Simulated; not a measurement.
# CsI: from a first guess to the relaxed rocksalt type

First guess:

```xyz
2
Lattice="0.0000 3.2195 3.2195 3.2195 0.0000 3.2195 3.2195 3.2195 0.0000" Properties=species:S:1:pos:R:3 pbc="T T T"
Cs    0.0000    0.0000    0.0000
I     3.2195    3.2195    3.2195
```

All numbers below come from an electronic-structure code, DFT, PBE, PAW with the program's default frozen-core files, scalar-relativistic.

Cell and atoms relax within the symmetry of the start on a 9×9×9 k mesh with 0.05 eV Fermi–Dirac smearing.

The start is built from a prototype, known or not as a phase of this compound; the cutoff is 420 eV.

Spin–orbit coupling is left out, though it moves levels of the heavy atoms by tenths of an eV or more.

(1) What is the pressure of the first guess?

(2) What does it relax to?

(3) How much energy does the relaxation release?

## Answers

(1) 22.8 GPa.

(2) a = 7.854 Å, b = 7.854 Å, c = 7.854 Å, α = 90.00°, β = 90.00°, γ = 90.00° (conventional cell), 60.56 Å³ per atom:
Space group Fm-3m (No. 225). a = 7.854 Å, b = 7.854 Å, c = 7.854 Å, α = 90.00°, β = 90.00°, γ = 90.00°
| atom | site | symmetry | x | y | z |
| --- | --- | --- | --- | --- | --- |
| Cs | 4a | m-3m | 0.0000 | 0.0000 | 0.0000 |
| I | 4b | m-3m | 0.5000 | 0.0000 | 0.0000 |

(3) 1062 meV/atom.

The run behind this (2 atoms in its input) took 26 s of wall time on one thread of Arm Neoverse V2. The command was `dft run input.yaml --threads 1 --pin off --max-ram 2048MiB --backend cpu --events-out ev --progress --plain --runs-dir out`. The host was shared, so the time is rough. The program was a development build.
